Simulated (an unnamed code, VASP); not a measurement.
## Se: VASP beside the unnamed code

The input INCAR:

```
PREC     = Accurate       # precision mode
ENCUT    = 600            # plane-wave cutoff, eV
EDIFF    = 1E-6           # SCF threshold, eV
ISMEAR   = 0              # smearing method
SIGMA    = 0.02           # smearing width, eV
LREAL    = False          # projectors in reciprocal space
LASPH    = True           # aspherical terms in the spheres
NELM     = 100            # most SCF steps
ALGO     = Normal         # electronic algorithm
ISIF     = 3              # what is computed and relaxed
LWAVE    = False          # write WAVECAR
LCHARG   = False          # write CHGCAR
GGA      = PE             # functional
IBRION   = 2              # ionic algorithm
NSW      = 100            # ionic steps
EDIFFG   = -0.01          # ionic threshold
```

Contents of KPOINTS:

```
regular mesh
0
Gamma
  10 10 4
```

Contents of POSCAR:

```
Se
1.0
    2.9586723542     -2.9473463090      0.0000000000
    2.9586723542      2.9473463090      0.0000000000
   -2.3382131776      0.0000000000     10.0089117418
Se
6
Direct
    0.1192520721      0.4621543569      0.4025386479
    0.5378456431      0.8807479279      0.0974613521
    0.8807479279      0.5378456431      0.5974613521
    0.4621543569      0.1192520721      0.9025386479
    0.0000000000      0.5000000000      0.0000000000
    0.5000000000      0.0000000000      0.5000000000
```

Input for the unnamed code:

```yaml
crystal:
  lattice:
    - [2.9586723542, -2.947346309, 0.0]
    - [2.9586723542, 2.947346309, 0.0]
    - [-2.3382131776, 0.0, 10.0089117418]
  atoms:
    - { symbol: Se, position: [0.1192520721, 0.4621543569, 0.4025386479] }
    - { symbol: Se, position: [0.5378456431, 0.8807479279, 0.0974613521] }
    - { symbol: Se, position: [0.8807479279, 0.5378456431, 0.5974613521] }
    - { symbol: Se, position: [0.4621543569, 0.1192520721, 0.9025386479] }
    - { symbol: Se, position: [0.0, 0.5, 0.0] }
    - { symbol: Se, position: [0.5, 0.0, 0.5] }
basis:
  ecutwfc: 420
kpoints:
  mp_grid: { grid: [10, 10, 4] }
hamiltonian:
  xc: pbe
scf:
  occupations: { method: gaussian, width: 0.02 }
output:
  forces: true
  stress: true
  eigenvalues: true
relax:
  adjacent_minimum: "off"
  f_tol: 0.01
  max_steps: 80
  cell: { stress_tol: 0.05 }
```

Alike in both runs: task relaxation of cell and atoms; functional PBE; k mesh 10 × 10 × 4; occupations gaussian, width 0.02 eV; no spin polarisation.

|  | VASP | unnamed code |
| --- | --- | --- |
| version | VASP 6.6.1 | unnamed code |
| potentials or method | VASP PAW PBE potentials, release 64 (Se) | scalar-relativistic, plane waves, PAW |
| plane-wave cutoff (eV) | 600 | 420 |
| valence electrons in the cell | 36 | 96 |

```tsv
	VASP	unnamed code	unnamed code less VASP
gap on the k mesh at the Fermi level, each at its own relaxed structure (eV)	0.51	0.48	-0.028
relaxed volume (Å³/atom)	29.05	29.20	+0.145
relaxed cell length with the largest relative difference (Å)	10.290	10.361	+0.0708
```

The two sets of potentials don't hold the same shells in valence.

Caveats: this functional lacks dispersion, which binds the layers, so the pressure and a relaxed spacing across them are unreliable. A k mesh can miss the band edges.

How long it took:

- unnamed code: 6.8 min of wall time on 1 thread of an Arm Neoverse V1, started by `dft run input.yaml --threads 1 --pin off --max-ram 2560MiB --backend cpu --events-out ev --progress --plain --runs-dir out`.

Each time is that of a single run on a host shared with other jobs, which can slow it. The unnamed code's time covers its whole relaxation, of 6 steps. The unnamed code was a development build. These times show the scale of the cost.
